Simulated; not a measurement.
**Structure search: one SrCl2 candidate**

The calculation used DFT PBE, scalar-relativistic, plane waves, PAW. Cutoff 420 eV, Gaussian smearing, Γ-centred meshes. Cell and atoms relax first on a coarse mesh, the cell is then made exact in the group found at 0.06 to 0.08 Å, and last on a converged mesh; the steps can't lower the symmetry of their start. No spin polarisation.

Recipe of this trial structure of SrCl2: species swapped into a database cell of Ce2Mg (C2/c, No. 15), with Cl on the Ce sites and Sr on the Mg sites. The dimensions are guesses.

```
CELL_PARAMETERS angstrom
4.98002 -3.23129 0.00000
4.98002 3.23129 0.00000
-3.20130 0.00000 5.53615
ATOMIC_POSITIONS crystal
Sr 0.90635 0.09365 0.25000
Sr 0.09365 0.90635 0.75000
Cl 0.73901 0.55477 0.76709
Cl 0.44523 0.26099 0.73291
Cl 0.55477 0.73901 0.26709
Cl 0.26099 0.44523 0.23291
```

The zero of energy is the elements' standard structures at the same level (Cl₂ as a molecule); no fitted shifts are applied.

Task: Which structure results?

Result: The symmetry goes from C2/c (No. 15) to I4_1/amd (No. 141). The end has the anatase type. The volume per atom grows by 28.6 %, from 29.7 to 38.2 Å³. The shortest distance goes from 2.82 Å (Cl–Cl) to 2.91 Å (Sr–Cl). The end is written in a standard setting, so origin, axes and order of atoms can differ from the start's. Conventional cell: a = 5.693 Å, c = 14.138 Å. Around Sr lie 6 Cl at 2.91–2.93 Å; Cl has 3 Sr at 2.91–2.93 Å.

```cif
data_structure
_symmetry_space_group_name_H-M 'P 1'
_symmetry_Int_Tables_number 1
_cell_length_a 8.1348
_cell_length_b 8.1348
_cell_length_c 8.1348
_cell_angle_alpha 139.034
_cell_angle_beta 139.034
_cell_angle_gamma 59.323
_cell_volume 229.12
loop_
_atom_site_label
_atom_site_type_symbol
_atom_site_fract_x
_atom_site_fract_y
_atom_site_fract_z
_atom_site_occupancy
Sr1 Sr 0.25000 0.75000 0.50000 1
Sr2 Sr 0.50000 0.50000 0.00000 1
Cl1 Cl 0.45708 0.95708 0.50000 1
Cl2 Cl 0.04292 0.54292 0.50000 1
Cl3 Cl 0.70708 0.70708 0.00000 1
Cl4 Cl 0.29292 0.29292 0.00000 1
```

Task: How does it come out in energy, and is it a metal?

Result:

- Formation energy: −2.508 eV/atom
- Gap on the 4×4×4 mesh of the 6-atom cell: 5.45 eV

The last run used Gaussian smearing of 0.02 eV. The end has C2/c (No. 15) at a tolerance of 0.01 Å; the cell shown is made exact in the group found at 0.02 Å. Kohn–Sham gaps at this level usually fall short of measured ones. A later test with randomly moved atoms came back to the same energy, though modes that don't fit the test's cell weren't probed. Another cell of the same search, in Fm-3m, lies 33 meV/atom lower, so this cell isn't the stable form at this level.

Time and hardware: 3 of the runs behind this (PBE cell relaxation; inputs of 3 to 6 atoms) took 3.8 to 73 s of wall time each, on one thread of Arm Neoverse V1. Launch command: `dft run input.yaml --threads 1 --pin off --max-ram 2560MiB --backend cpu --events-out ev --progress --plain --runs-dir out`. The hosts were shared, and the program was a development build.
